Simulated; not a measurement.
# Forms of Ti3Ge4: one energy to predict

Level of theory: DFT PBE, scalar-relativistic, plane waves, PAW. Settings: cutoff 420 eV, Γ-centred meshes spaced at most about 0.3 Å⁻¹, and about 0.25 Å⁻¹ or finer for metals (2π included), Gaussian smearing. No spin polarisation.

Temperature and zero-point effects are left out. Rows are sorted by volume; energies count from the lowest form computed. Coordination counts Ge atoms around Ti (those within 1.25 times the shortest such distance or 1.15 times the sum of covalent radii, 1.27 where that leaves under three; a plus sign parts nearer from farther groups; a slash parts the counts of unlike sites).

```tsv
row	form	source	atoms	coordination	V (Å³/atom)	gap on mesh (eV)	ΔE (meV/atom)
1	I4/mmm	invented	7	Ti 8/9	16.3	0	0
2	P-3m1	invented	7	Ti 6	16.6	0	26
3	I-43d	invented	14	Ti 8	16.8	0	?
4	P6/mmm	invented	7	Ti 8	16.9	0	72
5	Immm	invented	7	Ti 7/8	17.2	0	44
6	C2/m	invented	7	Ti 6/6+1	18.0	0	39
```

The cell of row 3:

Space group I-43d (No. 220). a = 7.785 Å, b = 7.785 Å, c = 7.785 Å, α = 90.00°, β = 90.00°, γ = 90.00°
```tsv
atom	site	symmetry	x	y	z
Ti	12a	-4..	0.7500	0.1250	0.0000
Ge	16c	.3.	0.1712	0.6712	0.8288
```

Task: Estimate the missing energy, and say where the row ranks.

Result: 34 meV/atom, which puts it above row 2 and below row 6. Counting Ge atoms around Ti, row 3 has Ti 8 and the lowest form (row 1) has Ti 8/9.

An observed structure of this formula, if there is one, may be missing.

For metals, differences of a few meV/atom aren't resolved. Cells relaxed within their symmetry can be saddle points. Some structure types and database cells were kept out of the candidates from the start, so a known form may be missing.

At 34 meV/atom, row 3 belongs to the middle group of forms, and its place just below row 6 is too close to carry weight. The lowest form is also the densest and has the highest Ti coordination, but neither measure ranks the rest: row 2, with Ti 6, lies below both forms with Ti 8, and those two differ clearly in energy at nearly equal volume.

Row 3 has the Th3P4 arrangement, in which the Ge atoms are too far apart for normal Ge–Ge single bonds, so cohesion rests mainly on Ti 3d–Ge 4p bonding. Without Ge–Ge bonds, each Ge would need four electrons from Ti to complete its octet, more than the Ti atoms can supply at this composition. The bonding bands therefore stay partly empty, consistent with the zero gap. This shortage probably contributes to the form's place above the minimum, though packing may matter as much. Nothing here shows whether any of these forms would survive against decomposition into neighbouring titanium germanides.
